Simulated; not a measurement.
# GaN: band edges up the ladder

Aim: the band edges of GaN at several levels of theory, all at one geometry, and what each level costs.

Computed with an electronic-structure code (DFT PBEsol, scalar-relativistic, plane waves, PAW, unless a step's input says otherwise).

That is the level of the relaxation; later steps name their own.

1 further run of the same task is left out (set aside as unsound or not needed).

**The experiment to reproduce.**

From a printed reference work, textbook, for a bulk crystal of GaN at 0 K: band gap 3.299 eV (direct).

How close the calculation comes is told below.

### Step 1. The starting structure

It takes space group F-43m (No. 216, cubic). Conventional cell: a = 4.498 Å, b = 4.498 Å, c = 4.498 Å, α = 90.00°, β = 90.00°, γ = 90.00°. Ga (site symmetry -43m) is surrounded by 4 N at 1.95 Å. N (site symmetry -43m) has 4 Ga at 1.95 Å as nearest neighbours.

As a file:

```cif
data_structure
_symmetry_space_group_name_H-M 'F-43m'
_symmetry_Int_Tables_number 216
_cell_length_a 4.4982
_cell_length_b 4.4982
_cell_length_c 4.4982
_cell_angle_alpha 90.000
_cell_angle_beta 90.000
_cell_angle_gamma 90.000
_cell_volume 91.02
loop_
_atom_site_label
_atom_site_type_symbol
_atom_site_symmetry_multiplicity
_atom_site_Wyckoff_symbol
_atom_site_fract_x
_atom_site_fract_y
_atom_site_fract_z
_atom_site_occupancy
Ga1 Ga 4 a 0.00000 0.00000 0.00000 1
N1 N 4 d 0.25000 0.25000 0.75000 1
```

This cell was relaxed beforehand with the same method: volume 11.38 Å³/atom, gap on the mesh 1.70 eV.

### Step 2. Band edges over the whole zone

input.yaml reads:

```yaml
crystal:
  lattice:
    - [0.0, 2.2491150724, 2.2491150724]
    - [2.2491150724, 0.0, 2.2491150724]
    - [2.2491150724, 2.2491150724, 0.0]
  atoms:
    - { symbol: Ga, position: [0.0, 0.0, 0.0] }
    - { symbol: "N", position: [0.25, 0.25, 0.25] }
basis:
  ecutwfc: 420
kpoints:
  mp_grid: { grid: [10, 10, 10] }
  band_path: { path: [VBM, CBM], npoints: 2 }
hamiltonian:
  xc: pbesol
scf:
  occupations: { method: gaussian, width: 0.02 }
output:
  forces: true
  stress: true
  eigenvalues: true
```

The run is started by

```sh
> dft run input.yaml --threads 1 --pin off --max-ram 2560MiB --backend cpu --events-out ev --progress --plain --runs-dir out
```

The log of the run (excerpt; [...] marks lines left out):

```text
Warning: RAYON_NUM_THREADS=1 ignored (pool sized by the plan → 1); use --threads N
[...]
Pseudopotentials: kind: paw
Pseudopotential: Ga, paw, valence charge 13, recommended cutoff 420 eV (normal), Ga.paw
Pseudopotential: N, paw, valence charge 5, recommended cutoff 420 eV (normal), N.paw
Functional definition: PBEsol
[...]
Crystal: 2 atoms, lattice volume = 22.754 Å³
Basis set: ecut = 420 eV, 459 PW (Γ), exchange–correlation on 48×48×48 points (8 copies of the dense FFT grid, shifted against one another)
Bands: 13, of which v1, the nominal top of the filled ones, is band 9 counted from 1 (8 counted from 0)
Symmetry: 24 space group operations
Space group: F-43m (ITA 216), of the structure as read, at distance tolerance 2.8e-5 Å
k-points: 47 of 1000 (time reversal used)
[...]
SCF iter   1: F=—  HF=-4122.844519 eV  |F-HF|=—  |Δ(HF+E_count)|=         —  Δρ=1.22e-2  dr2=3.33e-2  ethr=1.77e-3  ⟨swp⟩=5.1  Hψ=3289  notcnv=0
[...]
SCF iter   6: F=-4122.835025 eV  HF=-4122.835025 eV  |F-HF|=4.97e-10  |Δ(HF+E_count)|=   1.99e-8  Δρ=3.77e-6  dr2=1.27e-9  ethr=5.56e-10  ⟨swp⟩=4.3  Hψ=1998  notcnv=0
[...]
NSCF: frozen V_eff on 16 k-points
NSCF: frozen V_eff on 16 k-points
NSCF: frozen V_eff on 10 k-points
NSCF: frozen V_eff on 2 k-points
NSCF: frozen V_eff on 2 k-points
NSCF: frozen V_eff on 2 k-points
NSCF: frozen V_eff on 2 k-points
NSCF: frozen V_eff on 2 k-points
NSCF: frozen V_eff on 2 k-points
NSCF: frozen V_eff on 3 k-points
SCF converged after 6 iterations
Free energy (F): -4122.835025 eV
[...]
E sigma→0 (E₀):  -4122.835025 eV
Fermi energy:    10.449670 eV
[...]
--- Forces (eV/Å), atoms counted from 1 ---
  atom   1  Ga     0.00000000    -0.00000000     0.00000000
  atom   2  N     -0.00000000    -0.00000000     0.00000000
[...]
--- Stress (GPa, compression-positive) ---
       -0.019926       0.000000       0.000000
        0.000000      -0.019926       0.000000
       -0.000000       0.000000      -0.019926
  P = ⅓ Tr σ = -0.0199 GPa (-0.199 kbar)
--- Band table (eV; the first three rows and the last of 47) ---
  k-point 0: bands = ["-6.3768", "-3.8877", "-3.8877", "-3.8877", "-3.5617", "-3.5617", "9.5986", "9.5986", "9.5986", "11.3004", "19.8367", "19.8367", "19.8367"]
[...]
```

Run time: 2.3 s. Hardware: 1 thread of Arm Neoverse V2, shared host; peak memory 0.28 GiB.

### Step 3. Levels with PBEsol

input.yaml: that of step 2 with these lines changed.

```diff
@@ -12,3 +12,11 @@
   mp_grid: { grid: [10, 10, 10] }
-  band_path: { path: [VBM, CBM], npoints: 2 }
+  band_path:
+    path:
+      - [0.0, 0.0, 0.0]
+      - [-0.5, -0.5, 0.0]
+      - [-0.375, -0.375, 0.25]
+      - [-0.375, 0.0, 0.375]
+      - [0.0, 0.0, 0.5]
+      - [-0.5, -0.25, 0.25]
+    npoints: 1
 hamiltonian:
@@ -17,2 +25,3 @@
   occupations: { method: gaussian, width: 0.02 }
+  n_extra_bands: 4
 output:
@@ -21 +30,5 @@
   eigenvalues: true
+  write_density: true
+  write_potential: true
+  elf: true
+  volumetric_format: npy
```

The run is started by

```sh
> dft run input.yaml --threads 1 --pin off --max-ram 2560MiB --backend cpu --events-out ev --progress --plain --runs-dir out
```

The log of the run (excerpt; [...] marks lines left out):

```text
Warning: RAYON_NUM_THREADS=1 ignored (pool sized by the plan → 1); use --threads N
scf.n_extra_bands = 4 over 9 filled bands (N_el = 18.0): the run solves 13 bands
[...]
[... 4 set-up lines as earlier in the session ...]
[...]
Crystal: 2 atoms, lattice volume = 22.754 Å³
Basis set: ecut = 420 eV, 459 PW (Γ), exchange–correlation on 48×48×48 points (8 copies of the dense FFT grid, shifted against one another)
Bands: 13, of which v1, the nominal top of the filled ones, is band 9 counted from 1 (8 counted from 0)
[... 2 set-up lines as earlier in the session ...]
k-points: 47 of 1000 (time reversal used)
[...]
SCF iter   1: F=—  HF=-4122.844519 eV  |F-HF|=—  |Δ(HF+E_count)|=         —  Δρ=1.22e-2  dr2=3.33e-2  ethr=1.77e-3  ⟨swp⟩=5.1  Hψ=3289  notcnv=0
[...]
SCF iter   6: F=-4122.835025 eV  HF=-4122.835025 eV  |F-HF|=4.97e-10  |Δ(HF+E_count)|=   1.99e-8  Δρ=3.77e-6  dr2=1.27e-9  ethr=5.56e-10  ⟨swp⟩=7.3  Hψ=3217  notcnv=0
[...]
NSCF: frozen V_eff on 6 k-points
SCF converged after 6 iterations
Free energy (F): -4122.835025 eV
[...]
E sigma→0 (E₀):  -4122.835025 eV
Fermi energy:    10.449670 eV
[...]
--- Forces (eV/Å), atoms counted from 1 ---
  atom   1  Ga     0.00000000    -0.00000000    -0.00000000
  atom   2  N     -0.00000000     0.00000000    -0.00000000
[...]
--- Stress (GPa, compression-positive) ---
       -0.019928      -0.000000      -0.000000
       -0.000000      -0.019928       0.000000
       -0.000000       0.000000      -0.019928
  P = ⅓ Tr σ = -0.0199 GPa (-0.199 kbar)
--- Band table (eV; the first three rows and the last of 47) ---
  k-point 0: bands = ["-6.3768", "-3.8877", "-3.8877", "-3.8877", "-3.5617", "-3.5617", "9.5986", "9.5986", "9.5986", "11.3004", "19.8367", "19.8367", "19.8367"]
[...]
```

Wall time 1.9 s (1 thread of Arm Neoverse V2, shared host); peak memory 0.28 GiB.

Levels at named points, in eV from the top of the last band filled by count:

```tsv
point	band 7	band 8	band 9	band 10	band 11	band 12
Γ	0.00	0.00	0.00	1.70	10.24	10.24
X	-6.20	-2.75	-2.75	3.22	6.59	11.60
U	-5.94	-4.34	-2.21	4.88	7.85	10.97
K	-5.94	-4.34	-2.21	4.88	7.85	10.97
L	-7.15	-0.98	-0.98	4.59	8.65	10.28
W	-5.77	-3.77	-3.72	6.12	8.41	10.21
```

### Step 4. The run at r2SCAN

input.yaml: that of step 3 with these lines changed.

```diff
@@ -9,3 +9,3 @@
 basis:
-  ecutwfc: 420
+  ecutwfc: 500
 kpoints:
@@ -22,3 +22,3 @@
 hamiltonian:
-  xc: pbesol
+  xc: r2scan
 scf:
@@ -30,5 +30 @@
   eigenvalues: true
-  write_density: true
-  write_potential: true
-  elf: true
-  volumetric_format: npy
```

The run is started by

```sh
> dft run input.yaml --threads 1 --pin off --max-ram 2560MiB --backend cpu --events-out ev --progress --plain --runs-dir out
```

The log of the run:

```text
Warning: RAYON_NUM_THREADS=1 ignored (pool sized by the plan → 1); use --threads N
scf.n_extra_bands = 4 over 9 filled bands (N_el = 18.0): the run solves 13 bands
Engine: dft, aarch64-unknown-linux-gnu
[... 1 set-up line as earlier in the session ...]
Pseudopotential: Ga, paw, valence charge 13, recommended cutoff 500 eV (meta_gga), Ga.paw
Pseudopotential: N, paw, valence charge 5, recommended cutoff 500 eV (meta_gga), N.paw
Functional definition: r2SCAN
  parameter k0 = 0.174
  parameter k1 = 0.065
  parameter a1 = 4.9479
  exchange = r2scan_x(k0 = k0, k1 = k1, a1 = a1)
  correlation = r2scan_c
Crystal: 2 atoms, lattice volume = 22.754 Å³
Basis set: ecut = 500 eV, 561 PW (Γ), exchange–correlation on 96×96×96 points (64 copies of the dense FFT grid, shifted against one another)
Bands: 13, of which v1, the nominal top of the filled ones, is band 9 counted from 1 (8 counted from 0)
[... 2 set-up lines as earlier in the session ...]
k-points: 47 of 1000 (time reversal used)
Non-local potential: Ga, projectors of the file, l = 0: 2, l = 1: 2, l = 2: 3, l = 3: 1
Non-local potential: N, projectors of the file, l = 0: 2, l = 1: 2, l = 2: 1
PAW form: soft (Blöchl's): semilocal exchange-correlation on the pseudo side does not see the compensation charge
PAW frozen core: Ga, regenerated for the run's functional (the file was generated under x = pbe(κ = 0.804, μ = 0.2195149727645171), c = pbe(β = 0.06672455060314922))
PAW frozen core: N, regenerated for the run's functional (the file was generated under x = pbe(κ = 0.804, μ = 0.2195149727645171), c = pbe(β = 0.06672455060314922))
PAW one-centre angular grid: Ga, 590 points (default); XC on 160 Gauss nodes
PAW one-centre angular grid: N, 302 points (default); XC on 160 Gauss nodes
Initial density: superposition of atomic densities (neutral atoms: chi_scale 0, normalization atom), corrected by the library's trained network
Initial wavefunctions: pseudopotential atomic-orbital guess
Functional: x = r2scan, c = r2scan; τ floored in thin density (d = 2e-4 eV/Å³)
SCF iter   1: F=—  HF=-4176.341348 eV  |F-HF|=—  |Δ(HF+E_count)|=         —  Δρ=1.24e-2  dr2=1.34e-2  dr2_τ=9.52e-2  ethr=1.77e-3  ⟨swp⟩=5.0  Hψ=3224  notcnv=0
preconditioner: auto → none  [insulator: Δε(μ)=2.134 eV  Ē_g=19.925 eV  σ=0.020 eV  W_gap=1.00  n_scr=8 (ndim 8)  ℏωp=33.0 eV  f_vac=0.001  D(μ)=0.00/eV (n_scr^D=0)  ε∞_Penn≈3.7]
SCF iter   2: F=—  HF=-4176.372930 eV  |F-HF|=—  |Δ(HF+E_count)|=   3.16e-2  Δρ=4.55e-3  dr2=2.94e-3  dr2_τ=1.07e-4  ethr=7.44e-5  ⟨swp⟩=2.5  Hψ=1640  notcnv=0
SCF iter   3: F=—  HF=-4176.373012 eV  |F-HF|=—  |Δ(HF+E_count)|=   8.26e-5  Δρ=3.16e-3  dr2=7.37e-4  dr2_τ=6.22e-5  ethr=1.63e-5  ⟨swp⟩=2.0  Hψ=1175  notcnv=0
SCF iter   4: F=—  HF=-4176.373109 eV  |F-HF|=—  |Δ(HF+E_count)|=   9.69e-5  Δρ=7.54e-4  dr2=1.00e-4  dr2_τ=3.09e-5  ethr=4.09e-6  ⟨swp⟩=3.0  Hψ=1209  notcnv=0
SCF iter   5: F=—  HF=-4176.373100 eV  |F-HF|=—  |Δ(HF+E_count)|=   9.43e-6  Δρ=1.43e-4  dr2=4.46e-6  dr2_τ=2.47e-7  ethr=5.57e-7  ⟨swp⟩=2.1  Hψ=808  notcnv=0
SCF iter   6: F=—  HF=-4176.373099 eV  |F-HF|=—  |Δ(HF+E_count)|=   9.89e-7  Δρ=9.87e-5  dr2=2.14e-6  dr2_τ=1.19e-7  ethr=2.48e-8  ⟨swp⟩=2.0  Hψ=908  notcnv=0
SCF iter   7: F=—  HF=-4176.373098 eV  |F-HF|=—  |Δ(HF+E_count)|=   2.90e-7  Δρ=4.75e-5  dr2=5.01e-7  dr2_τ=5.28e-9  ethr=1.19e-8  ⟨swp⟩=1.0  Hψ=611  notcnv=0
SCF iter   8: F=-4176.373098 eV  HF=-4176.373098 eV  |F-HF|=1.38e-8  |Δ(HF+E_count)|=   9.08e-8  Δρ=9.79e-6  dr2=2.23e-8  dr2_τ=1.71e-10  ethr=5.56e-10  ⟨swp⟩=2.9  Hψ=2141  notcnv=0
SCF 1 converged in 8 iterations: F = -4176.373098 eV  dr2 = 2.23e-8
NSCF: frozen V_eff on 6 k-points
SCF converged after 8 iterations
Free energy (F): -4176.373098 eV
Harris-Foulkes:  -4176.373098 eV  (|F-HF|=1.38e-8)
Internal energy: -4176.373098 eV  (E = F + TS)
E sigma→0 (E₀):  -4176.373098 eV
Fermi energy:    10.546432 eV
--- Per-component energies (eV) ---
  E_band       = -15.086376
  E_kinetic    = 247.072832
  E_local      = -1948.658787  (includes V_loc(G=0)·N_el)
  E_nonlocal   = 476.371015
  E_hartree    = 899.039554
  E_xc         = -121.771001
  E_vxc        = -143.638840  (∫ρ·V_xc dr)
  E_paw        = -2137.213772  (= ΣΔE_a)
  E_vpaw       = -452.161482  (= ΣTr[D̂ρ^β])
  E_aug_tail   = -0.000022  (compensation charges beyond the density's cutoff)
  E_vtau       = 7.851521  (kinetic-family band-sum trace: ∫τ·v_τ [+ j·A + Jᵃ·Aᵃ] dr)
  E_ewald      = -1590.530283
  E_core_change = -0.682634  (= ΣΔE_core)
  E_smearing   = -0.000000  (= −TS)
  E_closure    = -0.000000  (closes the sum)
  Σ components = -4176.373098   (vs F -4176.373098, Δ=0.00e0)
--- Forces (eV/Å), atoms counted from 1 ---
  atom   1  Ga     0.00000000    -0.00000000    -0.00000000
  atom   2  N     -0.00000000    -0.00000000     0.00000000
  max |Σ_I F_I| component: 1.27e-17 eV/Å
--- Stress (GPa, compression-positive) ---
       -0.045348      -0.000000      -0.000000
        0.000000      -0.045348       0.000000
       -0.000000       0.000000      -0.045348
  P = ⅓ Tr σ = -0.0453 GPa (-0.453 kbar)
--- Band table (eV; the first three rows and the last of 47) ---
  k-point 0: bands = ["-7.3161", "-4.4330", "-4.4330", "-4.4330", "-4.0847", "-4.0847", "9.4629", "9.4629", "9.4629", "11.6297", "20.5244", "20.5244", "20.5244"]
  k-point 1: bands = ["-7.2059", "-4.4187", "-4.4187", "-4.3919", "-4.0860", "-4.0860", "8.3710", "9.3528", "9.3528", "12.4799", "20.0248", "20.6953", "20.6953"]
  k-point 2: bands = ["-6.9244", "-4.3852", "-4.3852", "-4.2275", "-4.0846", "-4.0846", "6.4982", "9.0815", "9.0815", "13.6215", "19.2398", "20.9584", "20.9584"]
  k-point 46: bands = ["-6.1441", "-4.2702", "-4.2307", "-4.0949", "-4.0579", "-2.2956", "3.6241", "5.7511", "5.8180", "15.7951", "18.4435", "20.9515", "21.4603"]
```

Run time: 3.5 s. Hardware: 1 thread of Arm Neoverse V2, shared host; peak memory 0.34 GiB.

Levels at named points, in eV from the top of the last band filled by count:

```tsv
point	band 7	band 8	band 9	band 10	band 11	band 12
Γ	0.00	0.00	0.00	2.17	11.06	11.06
X	-6.24	-2.80	-2.80	3.77	7.30	12.63
U	-5.96	-4.37	-2.25	5.48	8.60	11.94
K	-5.96	-4.37	-2.25	5.48	8.60	11.94
L	-7.19	-1.00	-1.00	5.22	9.48	11.04
W	-5.78	-3.82	-3.72	6.74	9.20	11.00
```

(Continued in part 2 of 2.)
